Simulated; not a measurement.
Computed with DFT PBE, scalar-relativistic, plane waves, PAW. All cells share a 420 eV cutoff and Γ-centred k meshes spaced at most about 0.3 Å⁻¹ (about 0.25 or finer for metals, 2π included). No spin polarisation.

Temperature and zero-point effects are left out.

Two relaxed structures of Ti3As4:

A.

Space group P-4m2 (No. 115). a = 4.051 Å, b = 4.051 Å, c = 9.517 Å, α = 90.00°, β = 90.00°, γ = 90.00°
| atom | site | symmetry | x | y | z |
| --- | --- | --- | --- | --- | --- |
| Ti | 2e | 2mm. | 0.0000 | 0.0000 | 0.8296 |
| Ti | 1c | -4m2 | 0.5000 | 0.5000 | 0.5000 |
| As | 2g | 2mm. | 0.5000 | 0.0000 | 0.6504 |
| As | 2g | 2mm. | 0.5000 | 0.0000 | 0.0096 |

B.

Space group P-43m (No. 215). a = 5.598 Å, b = 5.598 Å, c = 5.598 Å, α = 90.00°, β = 90.00°, γ = 90.00°
```json
{"atom": "Ti", "site": "3d", "symmetry": "-42.m", "x": "0.0000", "y": "0.0000", "z": "0.5000"}
{"atom": "As", "site": "4e", "symmetry": ".3m", "x": "0.7341", "y": "0.7341", "z": "0.7341"}
```

Question: Which is lower in energy, and by how much?

Answer: A is lower, by 124 meV/atom. A has space group P-4m2 (No. 115), 22.3 Å³/atom and no gap on its mesh; B has space group P-43m (No. 215), 25.1 Å³/atom and a gap of 0.68 eV. Counting As atoms around Ti (those within 1.25 times the shortest such distance or 1.15 times the sum of covalent radii, 1.27 where that leaves under three; a slash parts the counts of unlike sites), A has Ti 4/6 and B has Ti 4. The denser one is the lower, and pressure would at first widen the difference. In A, Ti on a site of symmetry 2mm has 6 As at 2.54–2.65 Å and 1 Ti at 3.24 Å; Ti on a site of symmetry -4m2 has 4 As at 2.48 Å; As on its first site is surrounded by 2 Ti at 2.48 Å and 2 Ti at 2.65 Å; 1 more site not described. In B, around Ti lie 4 As at 2.48 Å; As has 3 Ti at 2.48 Å. Both come from invented guesses.

Kohn–Sham gaps at this level usually fall short of measured ones. Cells relaxed within their symmetry can be saddle points.
